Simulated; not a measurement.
Consider a crystal of HoHgF4 in space group P6/mmm (No. 191), with Ho on 1b; Hg on 1a; F on 2e and 2c.

The calculation used an electronic-structure code, DFT PBE, scalar-relativistic, plane waves, PAW, and for the lanthanide a 4f-in-core norm-conserving potential. Cutoff 690 eV, Γ-centred mesh, Gaussian smearing, no spin polarisation.

Formation energies are uncorrected and refer to the elements' standard structures at the same level (F₂ as a molecule). The references include crystalline Hg.

Question: Predict the relaxed structure.

Answer:

Space group P6/mmm (No. 191). a = 4.131 Å, b = 4.131 Å, c = 9.388 Å, α = 90.00°, β = 90.00°, γ = 120.00°
```csv
atom,site,symmetry,x,y,z
Ho,1b,6/mmm,0.0000,0.0000,0.5000
Hg,1a,6/mmm,0.0000,0.0000,0.0000
F,2e,6mm,0.0000,0.0000,0.7132
F,2c,-6m2,0.3333,0.6667,0.0000
```

Around Ho lie 2 F at 2.00 Å; Hg is surrounded by 6 F at 2.39 Å and 2 F at 2.69 Å; F on a site of symmetry 6mm is surrounded by 1 Ho at 2.00 Å and 1 Hg at 2.69 Å; around F on a site of symmetry -6m2 lie 3 F at 2.39 Å and 3 Hg at 2.39 Å. Another local minimum with the same sites may exist.

Question: Where does its energy lie, and is it a metal?

Answer: The energy over the elements is −1.80 eV/atom. The gap on the 12×12×4 mesh of the 6-atom cell is 0 eV (a metal).

The last run used Gaussian smearing of 0.10 eV. No dispersion correction is applied, so the spacing and binding between layers, chains or molecules are poorly described. Spin–orbit coupling, which can matter for Hg, is left out. An odd number of valence electrons (the lanthanide is held trivalent, its 4f shell in the core) allows no gap without spin; another valence of the lanthanide, a larger cell or a magnetic state could open one. The cell is a metal run without spin; a magnetic state may lie lower. A structure relaxed within its symmetry needn't be a true minimum. Another cell of HoHgF4 relaxed alike, in Cmmm, lies 1.13 eV/atom lower, so this cell isn't the stable form at this level.

The lanthanide is trivalent by construction, without f bands, f moments or other valences. The reference runs of the other elements, and any phases without the lanthanide, used 420 eV, which shifts energies against them by under 10 meV/atom. The lanthanide's reference is the lowest of its hcp, dhcp and fcc cells.

Wall-clock times with 6 atoms in the input, where recorded: PBE single point, 13 s; PBE cell relaxation (3 runs), 2.2 to 4.4 min each. They ran on one thread of Intel Xeon at 2.7 GHz. Launch command: `dft run input.yaml --threads 1 --pin off --max-ram 2560MiB --backend cpu --events-out ev --progress --plain --runs-dir out`. This isn't a like-for-like benchmark. The hosts were shared, and the program was a development build.
